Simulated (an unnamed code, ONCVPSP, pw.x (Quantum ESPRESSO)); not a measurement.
**pw.x on fcc W: one setting changed**

Potential: optimised norm-conserving Vanderbilt (ONCV), ONCVPSP 4.0.1.1 (patched build), PBE; core [Kr] 4d10 4f14, reference 5s2 5p6 5d4 6s2; waves: 5s+6s: rc 1.90 bohr, ncon 4, nbas 8, qcut 8.3 1/bohr, 2 projectors; 5p: rc 2.05 bohr, ncon 3, nbas 6, qcut 6 1/bohr, 1 projector; 5d: rc 2.80 bohr, ncon 4, nbas 9, qcut 5.2 1/bohr, 2 projectors, debl 3.3 Ha; local part: polynomial inside 1.55 bohr (lpopt 5, dvloc0 6 Ha); core correction: Teter function fitted to the true core (icmod 2), fcfact 0.65.

The reference run (k-mesh 14³, cutoffs 55/220 Ry, Fermi–Dirac 0.01 Ry, mixing_beta 0.4, conv_thr 1e-9, no spin) gives -2.34 GPa at 16.478 Å³/atom, where all-electron LAPW gives -0.06 GPa. This run, with its own iteration cap, changes tot_charge to -2, a wrong or extreme entry chosen on purpose.

```
&control
  calculation='scf', prefix='x', pseudo_dir='./', outdir='./tmp', tstress=.true., disk_io='none'
/
&system
  ibrav=0, nat=1, ntyp=1, ecutwfc=55, ecutrho=220, nbnd=15,
  occupations='smearing', smearing='fd', degauss=0.01, tot_charge=-2
/
&electrons
  conv_thr=1e-09, mixing_beta=0.4, electron_maxstep=70
/
ATOMIC_SPECIES
W 1.0 W.UPF
CELL_PARAMETERS angstrom
  0.00000000 2.01972156 2.01972156
  2.01972156 0.00000000 2.01972156
  2.01972156 2.01972156 0.00000000
ATOMIC_POSITIONS crystal
W 0.0000 0.0000 0.0000
K_POINTS automatic
14 14 14 0 0 0
```

```bash
pw.x < W.scf.in > W.scf.out
```

How does the run end?

It converges in 7 iterations; the free energy moves by +44.19 eV/atom and the pressure by +481.53 GPa. The cell is charged against a uniform background, so energy and pressure depend on the zero of the potential and are not those of the crystal.

```
Message from routine setup:
     using ibrav=0 with symmetry is DISCOURAGED, use correct ibrav instead
     lattice parameter (alat)  =       5.3977  a.u.
     unit-cell volume          =     111.1991 (a.u.)^3
     number of electrons       =        16.00
     number of Kohn-Sham states=           15
     kinetic-energy cutoff     =      55.0000  Ry
     charge density cutoff     =     220.0000  Ry
     scf convergence threshold =      1.0E-09
     Exchange-correlation= PBE
     number of k points=   104  Fermi-Dirac smearing, width (Ry)=  0.0100
     iteration #  1     ecut=    55.00 Ry     beta= 0.40
     total energy              =    -159.23016005 Ry
     estimated scf accuracy    <       1.07711739 Ry
     iteration #  2     ecut=    55.00 Ry     beta= 0.40
     total energy              =    -159.27105801 Ry
     estimated scf accuracy    <       0.09746144 Ry
     iteration #  3     ecut=    55.00 Ry     beta= 0.40
     total energy              =    -159.29557941 Ry
     estimated scf accuracy    <       0.00044103 Ry
     iteration #  4     ecut=    55.00 Ry     beta= 0.40
     total energy              =    -159.29563338 Ry
     estimated scf accuracy    <       0.00009199 Ry
     iteration #  5     ecut=    55.00 Ry     beta= 0.40
     total energy              =    -159.29565398 Ry
     estimated scf accuracy    <       0.00000410 Ry
     iteration #  6     ecut=    55.00 Ry     beta= 0.40
     total energy              =    -159.29565501 Ry
     estimated scf accuracy    <       0.00000029 Ry
     iteration #  7     ecut=    55.00 Ry     beta= 0.40
     the Fermi energy is    23.1915 ev
!    total energy              =    -159.29565506 Ry
     estimated scf accuracy    <          1.3E-10 Ry
     smearing contrib. (-TS)   =      -0.00313830 Ry
     The total energy is F=E-TS. E is the sum of the following terms:
     one-electron contribution =     -12.57920102 Ry
     hartree contribution      =      17.67271270 Ry
     xc contribution           =     -46.66284904 Ry
     ewald contribution        =    -117.72317939 Ry
     convergence has been achieved in   7 iterations
          total   stress  (Ry/bohr**3)                   (kbar)     P=     4791.89
     Message from routine punch:
     Nothing written, as per user request (disk_io='none')
```

The run took about 18 s on one core of a shared host (Neoverse-N1, 64 threads, 124 GiB, load 54).

The version of Quantum ESPRESSO was 7.5.
